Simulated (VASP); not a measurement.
# Mn (P6_3/mmc) in VASP: notebook

Runs on Mn. Level: PBE. Tasks: relaxation of cell and atoms, single point.

All numbers are computed with VASP 6.6.1; they aren't measurements. Logs are shortened: lines on timing, memory, paths and dates and some standing lists are left out, and cuts for length are marked.

## 1. Starting point

The structure is hexagonal, space group P6_3/mmc (No. 194). Conventional cell: a = 2.877 Å, b = 2.877 Å, c = 7.835 Å, α = 90.00°, β = 90.00°, γ = 120.00°. Mn (site symmetry -6m2) has 3 Mn at 1.66 Å as nearest neighbours. Mn (site symmetry -6m2) has 3 Mn at 1.66 Å as nearest neighbours.

The cell was built by a generator and needn't be a form met in nature.

## 2. Relaxation of cell and atoms, PBE

Input file INCAR:

```
PREC = Accurate
ENCUT = 600
EDIFF = 1E-7
ISMEAR = 0
SIGMA = 0.1
LREAL = False
LASPH = True
NELM = 100
ALGO = Normal
ISIF = 3
LWAVE = False
LCHARG = False
GGA = PE
IBRION = 2
NSW = 90
EDIFFG = -0.04
```

Input file KPOINTS:

```
Automatic mesh
0
Gamma
  9 9 2
```

Input file POSCAR:

```
Mn
1.0
    2.8767339869      0.0000000000      0.0000000000
   -1.4383669934      2.4913247126      0.0000000000
    0.0000000000      0.0000000000      7.8350072000
Mn
4
Direct
    0.0000000000      0.0000000000      0.2500000000
    0.0000000000      0.0000000000      0.7500000000
    0.3333333333      0.6666666667      0.7500000000
    0.6666666667      0.3333333333      0.2500000000
```

Potentials or basis: VASP PAW PBE potentials, release 64 (Mn_pv).

Launch:

```bash
> cat potpaw_PBE.64/Mn_pv/POTCAR > POTCAR
> mpirun -np 1 vasp_std > vasp.out
```

OUTCAR:

```text
PREC = Accurate
   ENCUT = 600
   EDIFF = 1E-7
   ISMEAR = 0
   LREAL = False
   LASPH = True
   NELM = 100
   ISIF = 3
   GGA = PE
   IBRION = 2
   NSW = 90
   EDIFFG = -0.04

 ion  position               nearest neighbor table
   1  0.000  0.000  0.250-   4 1.66   4 1.66   4 1.66
   2  0.000  0.000  0.750-   3 1.66   3 1.66   3 1.66
   3  0.333  0.667  0.750-   2 1.66   2 1.66   2 1.66
   4  0.667  0.333  0.250-   1 1.66   1 1.66   1 1.66

  LATTYP: Found a hexagonal cell.
 ALAT       =     2.8767339869
 C/A-ratio  =     2.7235772357

  Lattice vectors:

 A1 = (   2.8767339869,   0.0000000000,   0.0000000000)
 A2 = (  -1.4383669934,   2.4913247126,   0.0000000000)
 A3 = (   0.0000000000,   0.0000000000,   7.8350072000)

Analysis of symmetry for initial positions (statically):
=====================================================================
 Subroutine PRICEL returns:
 Original cell was already a primitive cell.

 Routine SETGRP: Setting up the symmetry group for a
 hexagonal supercell.

 Subroutine GETGRP returns: Found 24 space group operations
 (whereof 12 operations were pure point group operations)
 out of a pool of 24 trial point group operations.

The static configuration has the point symmetry D_3d.
 The point group associated with its full space group is D_6h.

Analysis of symmetry for dynamics (positions and initial velocities):
=====================================================================
 Subroutine PRICEL returns:
 Original cell was already a primitive cell.

 Routine SETGRP: Setting up the symmetry group for a
 hexagonal supercell.

 Subroutine GETGRP returns: Found 24 space group operations
 (whereof 12 operations were pure point group operations)
 out of a pool of 24 trial point group operations.

The dynamic configuration has the point symmetry D_3d.
 The point group associated with its full space group is D_6h.

 Subroutine INISYM returns: Found 24 space group operations
 (whereof 12 operations are pure point group operations),
 and found     1 'primitive' translations

----------------------------------------------------------------------------------------

                                     Primitive cell
[... 84 lines left out ...]
 SYSTEM =  unknown system
   PREC   = accura    normal or accurate (medium, high low for compatibility)
   ISTART =      0    job   : 0-new  1-cont  2-samecut
   ICHARG =      2    charge: 1-file 2-atom 10-const
   ISPIN  =      1    spin polarized calculation?
   LNONCOLLINEAR =      F non collinear calculations
   LSORBIT =      F    spin-orbit coupling
   LASPH  =      T    aspherical Exc in radial PAW
   ENCUT  =  600.0 eV  44.10 Ry    6.64 a.u.   5.75  5.75 15.65*2*pi/ulx,y,z
   NELM   =    100;   NELMIN=  2; NELMDL= -5     # of ELM steps
   EDIFF  = 0.1E-06   stopping-criterion for ELM
   LREAL  =      F    real-space projection
   EDIFFG = -.4E-01   stopping-criterion for IOM
   NSW    =     90    number of steps for IOM
   IBRION =      2    ionic relax: 0-MD 1-quasi-New 2-CG
   NFREE  =      1    steps in history (QN), initial steepest desc. (CG)
   ISIF   =      3    stress and relaxation
   ISYM   =      2    0-nonsym 1-usesym 2-fastsym
   POTIM  = 0.5000    time-step for ionic-motion
   TEBEG  =    0.0;   TEEND  =   0.0 temperature during run
   PSTRESS=    0.0 pullay stress
   NELECT =      52.0000    total number of electrons
   NUPDOWN=      -1.0000    fix difference up-down
   EMIN   =  10.00;   EMAX   =-10.00  energy-range for DOS
   EFERMI =   0.00;   METHOD = LEGACY
   ISMEAR =     0;   SIGMA  =   0.10  broadening in eV -4-tet -1-fermi 0-gaus
   EFERMI_NEDOS =   21; number of points for ismear=-14 and -15
   IALGO  =     38    algorithm
   IMIX   =      4    mixing-type and parameters
     AMIX     =   0.40;   BMIX     =  1.00
     AMIX_MAG =   1.60;   BMIX_MAG =  1.00
  volume/ion in A,a.u.               =      14.04        94.73
  Fermi-wavevector in a.u.,A,eV,Ry     =   1.595706  3.015447 34.644198  2.546277
  Thomas-Fermi vector in A             =   2.693583
   LORBIT       =      0    0 simple, 1 ext, 2 COOP (PROOUT), +10 PAW based schemes
   GGA     = PE    functional components
   LHFCALC =     F    Hartree Fock is set to
   AEXX    =    0.0000 exact exchange contribution
   IVDW    =     0    specifies the selected vdW correction
   LEPSILON=     F    determine dielectric tensor
   LRPA    =     F    only Hartree local field effects (RPA)
 conjugate gradient relaxation of ions
 non-spin polarized calculation
 Gauss-broadening in eV      SIGMA  =   0.10
  energy-cutoff  :      600.00
  volume of cell :       56.15
 maximum number of plane-waves:      1886
 NGX is ok and might be reduce to    24
   NGX = 11   NGY = 11   NGZ = 31

--------------------------------------- Ionic step        1  -------------------------------------------

 number of electron      52.0000011 magnetization

 Free energy of the ion-electron system (eV)
  ---------------------------------------------------
  ext. energy  EPLUGINS =         0.00000000
  ---------------------------------------------------
  free energy    TOTEN  =       -11.28181012 eV

  energy without entropy =      -11.25730111  energy(sigma->0) =      -11.26955561

------------------------ aborting loop because EDIFF is reached ----------------------------------------

  FORCE on cell =-STRESS in cart. coord.  units (eV):
  Direction    XX          YY          ZZ          XY          YZ          ZX
  --------------------------------------------------------------------------------------
  -------------------------------------------------------------------------------------
  Total       86.6534738     86.6534738     -1.5346610      0.0000000     -0.0000000      0.0000000
  in kB     2472.4477355   2472.4477355    -43.7878491      0.0000000     -0.0000000      0.0000000
  external PRESSURE =    1633.7025406 kB  Pullay stress =       0.0000000 kB
[... 2567 lines left out ...]
     30      17.0485      0.00000
     31      17.9288      0.00000

[... ionic steps 4 to 17 ...]

--------------------------------------- Ionic step       18  -------------------------------------------

 number of electron      52.0000025 magnetization

------------------------ aborting loop because EDIFF is reached ----------------------------------------
[... 71 lines left out ...]
--------------------------------------- Ionic step       20  -------------------------------------------

 number of electron      52.0000087 magnetization

 Free energy of the ion-electron system (eV)
  ---------------------------------------------------
  ext. energy  EPLUGINS =         0.00000000
  ---------------------------------------------------
  free energy    TOTEN  =       -32.21729564 eV

  energy without entropy =      -32.19770170  energy(sigma->0) =      -32.20749867

 E-fermi :   8.2783     XC(G=0): -12.6752

 val. band max:        8.2327032896   @ k =   0.3333   0.3333   0.5000
 cond. band min:       8.3267561247   @ k =   0.1111   0.1111   0.5000
 fundamental gap:      0.0940528351
 Fermi energy:         8.2782769715
[... 845 lines left out ...]
  FREE ENERGIE OF THE ION-ELECTRON SYSTEM (eV)
  ---------------------------------------------------
  free  energy   TOTEN  =       -32.2172956359 eV

  energy  without entropy=      -32.1977016962  energy(sigma->0) =      -32.20749867

 reached required accuracy - stopping structural energy minimisation
```

CONTCAR:

```text
Mn
   1.00000000000000
     3.6936085358398918    0.0000000000177215   -0.0000000000000000
    -1.8468042678404006    3.1987588236910676   -0.0000000000000000
     0.0000000000000000    0.0000000000000000    4.4000618547558794
  Mn
     4
Direct
     0.0000000000000000    0.0000000000000000    0.2500000000000000
     0.0000000000000000    0.0000000000000000    0.7500000000000000
     0.3333333332999970    0.6666666667000030    0.7500000000000000
     0.6666666667000030    0.3333333332999970    0.2500000000000000

  0.00000000E+00  0.00000000E+00  0.00000000E+00
  0.00000000E+00  0.00000000E+00  0.00000000E+00
  0.00000000E+00  0.00000000E+00  0.00000000E+00
  0.00000000E+00  0.00000000E+00  0.00000000E+00
```

It took 10 min on 1 thread of Intel Xeon 6975P-C (Granite Rapids), shared host; peak memory 0.21 GiB.

Results:

| Property | Result |
| --- | --- |
| Free energy | -32.2173 eV |
| Relaxed volume | 13.00 Å³/atom |
| Relaxed cell | a = 3.694 Å, b = 3.694 Å, c = 4.400 Å, α = 90.00°, β = 90.00°, γ = 120.00° |
| Space group after relaxing (to 0.05 Å) | P6_3/mmc (No. 194) |
| Energy gained by relaxing | 5233.9 meV/atom |
| Ionic steps | 20 |
| Pressure after relaxing | 0.0 GPa |
| Band gap on the k mesh | none (metal or under the smearing width) |

The path:
```
step  energy change (eV)  largest force (eV/Å)  pressure (GPa)  volume (Å³)
   1              0.0000                0.0000          163.37        56.15
   2             33.8564                0.0000          -99.08       230.51
   3             -9.5222                0.0000          -20.85       131.86
   4            -12.0833                0.0000          -18.70       114.62
   5            -14.3433                0.0000           10.18        78.01
   6            -14.6103                0.0000          -10.26        91.53
   7            -14.7880                0.0000           -5.53        86.77
   8            -14.7964                0.0000           -3.93        85.51
   9            -15.3000                0.0000           -5.36        80.31
  10            -18.3989                0.0000          -10.34        64.49
  11              2.2566                0.0000          308.55        31.81
  12            -19.2510                0.0000           -9.56        60.76
  13            -20.4559                0.0000           27.97        46.42
  14            -20.6866                0.0000            1.25        52.58
  15            -20.8210                0.0000            7.39        50.55
  16            -20.8273                0.0000           10.06        49.83
  17            -20.7482                0.0000            3.38        51.15
  18            -20.9033                0.0000            6.23        50.42
  19            -20.9227                0.0000           -3.57        53.02
  20            -20.9355                0.0000            0.00        51.99
```

Final structure:
```
Mn
1.0
     3.69361    0.00000    0.00000
    -1.84680    3.19876    0.00000
     0.00000    0.00000    4.40006
Mn
4
Direct
  0.00000 0.00000 0.25000
  0.00000 0.00000 0.75000
  0.33333 0.66667 0.75000
  0.66667 0.33333 0.25000
```

Caveat: the k mesh is coarse (spacing up to 0.40 Å⁻¹), so the values aren't converged; the run has no spin polarisation. Spin polarisation is off, so any magnetic state and its effect on volume and gap are missing.

## 3. Single point, PBE, collinear spin, typed start

Input file INCAR:

```
SYSTEM = Mn
ALGO = Normal
EDIFF = 1E-6
ENCUT = 520
GGA = PE
ISIF = 2
ISMEAR = 0
ISPIN = 2
LASPH = .TRUE.
LCHARG = .TRUE.
LELF = .TRUE.
LMAXMIX = 4
LORBIT = 11
LREAL = .FALSE.
LVHAR = .TRUE.
LWAVE = .FALSE.
MAGMOM = 4 4 4 4
NBANDS = 38
NELM = 150
PREC = Accurate
SIGMA = 0.1
```

Input file KPOINTS:

```
k-points
0
G
  9 9 4
  0 0 0
```

POSCAR is that of step 2.

Potentials or basis: VASP PAW PBE potentials, release 64 (Mn_pv).

Launch:

```bash
> cat potpaw_PBE.64/Mn_pv/POTCAR > POTCAR
> mpirun -np 1 vasp_std > vasp.out
```

OUTCAR:

```text
SYSTEM = Mn
   EDIFF = 1E-6
   ENCUT = 520
   GGA = PE
   ISIF = 2
   ISMEAR = 0
   ISPIN = 2
   LASPH = .TRUE.
   LORBIT = 11
   LREAL = .FALSE.
   NELM = 150
   PREC = Accurate

 ion  position               nearest neighbor table
   1  0.000  0.000  0.250-   4 1.66   4 1.66   4 1.66
   2  0.000  0.000  0.750-   3 1.66   3 1.66   3 1.66
   3  0.333  0.667  0.750-   2 1.66   2 1.66   2 1.66
   4  0.667  0.333  0.250-   1 1.66   1 1.66   1 1.66

  LATTYP: Found a hexagonal cell.
 ALAT       =     2.8767339869
 C/A-ratio  =     2.7235772357

  Lattice vectors:

 A1 = (   2.8767339869,   0.0000000000,   0.0000000000)
 A2 = (  -1.4383669934,   2.4913247126,   0.0000000000)
 A3 = (   0.0000000000,   0.0000000000,   7.8350072000)

Analysis of symmetry for initial positions (statically):
=====================================================================
 Subroutine PRICEL returns:
 Original cell was already a primitive cell.

 Routine SETGRP: Setting up the symmetry group for a
[... 2177 lines left out ...]

  FORCE on cell =-STRESS in cart. coord.  units (eV):
  Direction    XX          YY          ZZ          XY          YZ          ZX
  --------------------------------------------------------------------------------------
  -------------------------------------------------------------------------------------
  Total       86.7373659     86.7373659     -1.5677396      0.0000000     -0.0000000      0.0000000
  in kB     2474.8413932   2474.8413932    -44.7316652      0.0000000     -0.0000000      0.0000000
  external PRESSURE =    1634.9837071 kB  Pullay stress =       0.0000000 kB

 VOLUME and BASIS-vectors are now :
 -----------------------------------------------------------------------------
  energy-cutoff  :      520.00
  volume of cell :       56.15
      direct lattice vectors                 reciprocal lattice vectors
     2.876733987  0.000000000  0.000000000     0.347616430  0.200696440  0.000000000
    -1.438366993  2.491324713  0.000000000     0.000000000  0.401392879  0.000000000
     0.000000000  0.000000000  7.835007200     0.000000000  0.000000000  0.127632301

 POSITION                                       TOTAL-FORCE (eV/Angst)
 -----------------------------------------------------------------------------------
      0.00000      0.00000      1.95875         0.000000     -0.000000      0.000000
      0.00000      0.00000      5.87626        -0.000000      0.000000      0.000000
     -0.00000      1.66088      5.87626        -0.000000     -0.000000      0.000000
      1.43837      0.83044      1.95875         0.000000      0.000000     -0.000000
 -----------------------------------------------------------------------------------
    total drift:                                0.000000     -0.000000      0.000000

  FREE ENERGIE OF THE ION-ELECTRON SYSTEM (eV)
  ---------------------------------------------------
  free  energy   TOTEN  =       -11.2791820223 eV

  energy  without entropy=      -11.2499811569  energy(sigma->0) =      -11.26458159

 total charge

# of ion       s       p       d       tot
------------------------------------------
    1        0.507   6.525   6.230  13.263
    2        0.507   6.525   6.230  13.263
    3        0.504   6.525   6.233  13.262
    4        0.504   6.525   6.233  13.262
--------------------------------------------------
tot          2.021  26.102  24.927  53.049

 magnetization (x)

# of ion       s       p       d       tot
------------------------------------------
    1        0.000   0.000   0.000   0.000
    2        0.000   0.000   0.000   0.000
    3        0.000   0.000   0.001   0.001
    4        0.000   0.000   0.001   0.001
--------------------------------------------------
tot          0.000   0.000   0.001   0.002
```

OSZICAR:

```text
N       E                     dE             d eps       ncg     rms          rms(c)
DAV:   1     0.710378805747E+03    0.71038E+03   -0.32191E+04  5560   0.192E+03
DAV:   2     0.383887271682E+02   -0.67199E+03   -0.63561E+03  5496   0.542E+02
[... 16 lines left out ...]
DAV:  19    -0.112790973118E+02   -0.83159E-04   -0.16998E-04  5798   0.839E-02    0.339E-02
DAV:  20    -0.112791368719E+02   -0.39560E-04   -0.64908E-05  5828   0.454E-02    0.248E-02
DAV:  21    -0.112791500196E+02   -0.13148E-04   -0.41796E-04  5568   0.128E-01    0.144E-02
DAV:  22    -0.112791796550E+02   -0.29635E-04   -0.29496E-05  5640   0.450E-02    0.662E-03
DAV:  23    -0.112791822238E+02   -0.25688E-05   -0.98650E-06  4764   0.259E-02    0.343E-03
DAV:  24    -0.112791820223E+02    0.20155E-06   -0.57356E-07  3146   0.604E-03
   1 F= -.11279182E+02 E0= -.11264582E+02  d E =-.292009E-01  mag=     0.0007
```

Run time: 1.9 min. Hardware: 1 thread of Intel Xeon 6975P-C (Granite Rapids), shared host; peak memory 0.27 GiB.

What came out:

```yaml
Free_energy: -11.2792 eV
Pressure: 163.5 GPa
Band_gap_on_the_k_mesh: none (metal or under the smearing width)
Net_moment: 0.00 μB per cell
All_electrons_inside_the_program's_atomic_spheres: Mn 13.26
```

Caveat: the starting moments collapsed, and a magnetic state may lie lower; the pressure on the cell as given is tens of GPa.
